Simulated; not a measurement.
Pressure coefficients of LaAs

```cif
data_structure
_symmetry_space_group_name_H-M 'P 1'
_symmetry_Int_Tables_number 1
_cell_length_a 4.8126
_cell_length_b 4.8126
_cell_length_c 4.8126
_cell_angle_alpha 60.000
_cell_angle_beta 60.000
_cell_angle_gamma 60.000
_cell_volume 78.82
loop_
_atom_site_label
_atom_site_type_symbol
_atom_site_fract_x
_atom_site_fract_y
_atom_site_fract_z
_atom_site_occupancy
La1 La 0.00000 0.00000 0.00000 1
As1 As 0.25000 0.25000 0.25000 1
```

The runs use the primitive cell with vectors (0.000, 3.403, 3.403), (3.403, 0.000, 3.403), (3.403, 3.403, 0.000) Å, to which the k mesh refers.

The cell was built from the zincblende type and relaxed in the same program, and has space group F-43m; it needn't be a known or the stable phase.

No spin–orbit coupling, which matters for the heavy atoms here.

Method: DFT, PBE, all-electron LAPW, scalar-relativistic.

Sampling and basis: a Γ-centred 10×10×10 k mesh, Fermi–Dirac smearing of 0.03 eV, basis error target 0.5 meV/atom, no spin polarisation.

The cell is scaled evenly with fractional coordinates held. Semilocal gaps are too small, but their slopes carry over better.

| V/V(cell) | P (GPa) | gap on the k mesh (eV) |
| --- | --- | --- |
| 0.9750 | 1.17 | 1.435 |
| 1.0000 | 0.05 | 1.454 |
| 1.0250 | -0.93 | 1.471 |
| 1.0500 | -1.81 | 1.486 |

Question: From the rows at 0.9750 and 1.0250, what is the bulk modulus at the cell's volume?

Answer: B = −ΔP/Δln V = −[(-0.93) − (1.17)]/0.05001 = 42.0 GPa.

Question: What are the gap's volume deformation potential and pressure coefficient?

Answer: dEg/dln V = (1.471 − 1.435)/0.05001 = 0.72 eV, and dEg/dP = −(dEg/dln V)/B = -17 meV/GPa: pressure narrows the gap.

Question: Predict the row at V/V(cell) = 0.9500. How far is a linear estimate of P off?

Answer: P = 2.43 GPa, gap 1.415 eV. The linear estimate P(cell) − B ln(V/V(cell)) = 2.20 GPa misses by 0.23 GPa, since the modulus grows under compression.

Time and hardware: 5 timed runs behind this (inputs of 2 atoms) took 31 to 45 s of wall time each (median 31 s), on one thread of Arm Neoverse V2. Launch command: `dft run input.yaml --threads 1 --pin off --max-ram 2048MiB --backend cpu --events-out ev --progress --plain --runs-dir out`. The hosts were shared, so the times are rough. The program was a development build.
